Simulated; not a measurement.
# Is this Al5GaP6 stable against decomposition?

Level of theory: DFT PBE, scalar-relativistic, plane waves, PAW. All cells share a 420 eV cutoff and Γ-centred k meshes spaced at most about 0.3 Å⁻¹ (2π included). No spin polarisation.

Formation energies are uncorrected and refer to the elements' standard structures at the same level. The references include black phosphorus.

All energies are static (0 K, no zero-point motion). The reference form of P is held partly by dispersion forces, which this level lacks.

The competitors are the elements and 5 reference phases of this chemical system (from databases or known types: Al3Ga, AlGa3, AlGaP2, AlP, GaP), relaxed at the same level; other known phases may be missing.

The candidate was reached from: Al and Ga ordered on wurtzite sites.

Space group P3m1 (No. 156). a = 3.886 Å, b = 3.886 Å, c = 19.157 Å, α = 90.00°, β = 90.00°, γ = 120.00°
```json
{"atom": "Al", "site": "1c", "symmetry": "3m.", "x": "0.6667", "y": "0.3333", "z": "0.1663"}
{"atom": "Al", "site": "1c", "symmetry": "3m.", "x": "0.6667", "y": "0.3333", "z": "0.4999"}
{"atom": "Al", "site": "1c", "symmetry": "3m.", "x": "0.6667", "y": "0.3333", "z": "0.8332"}
{"atom": "Al", "site": "1b", "symmetry": "3m.", "x": "0.3333", "y": "0.6667", "z": "0.9998"}
{"atom": "Al", "site": "1b", "symmetry": "3m.", "x": "0.3333", "y": "0.6667", "z": "0.6666"}
{"atom": "Ga", "site": "1b", "symmetry": "3m.", "x": "0.3333", "y": "0.6667", "z": "0.3335"}
{"atom": "P", "site": "1c", "symmetry": "3m.", "x": "0.6667", "y": "0.3333", "z": "0.2912"}
{"atom": "P", "site": "1c", "symmetry": "3m.", "x": "0.6667", "y": "0.3333", "z": "0.6248"}
{"atom": "P", "site": "1c", "symmetry": "3m.", "x": "0.6667", "y": "0.3333", "z": "0.9581"}
{"atom": "P", "site": "1b", "symmetry": "3m.", "x": "0.3333", "y": "0.6667", "z": "0.1247"}
{"atom": "P", "site": "1b", "symmetry": "3m.", "x": "0.3333", "y": "0.6667", "z": "0.4585"}
{"atom": "P", "site": "1b", "symmetry": "3m.", "x": "0.3333", "y": "0.6667", "z": "0.7915"}
```

The lowest competing mixture at this composition:

```tsv
phase	space group	source	share of atoms	ΔE_f (eV/atom)
AlP	F-43m (No. 216)	Materials Project	0.8333	-0.633
GaP	F-43m (No. 216)	Materials Project	0.1667	-0.432
```

Problem. What are the hull's energy here, the candidate's formation energy and its margin?

Solution. The hull lies at -0.599 eV/atom, the weighted sum of the last column. The candidate has -0.594 eV/atom, which is level with it within the noise. The candidate matches no cell in the subsets of the Crystallography Open Database and the Materials Project at hand. Checks: no imaginary mode on a 2×2×1 q mesh.
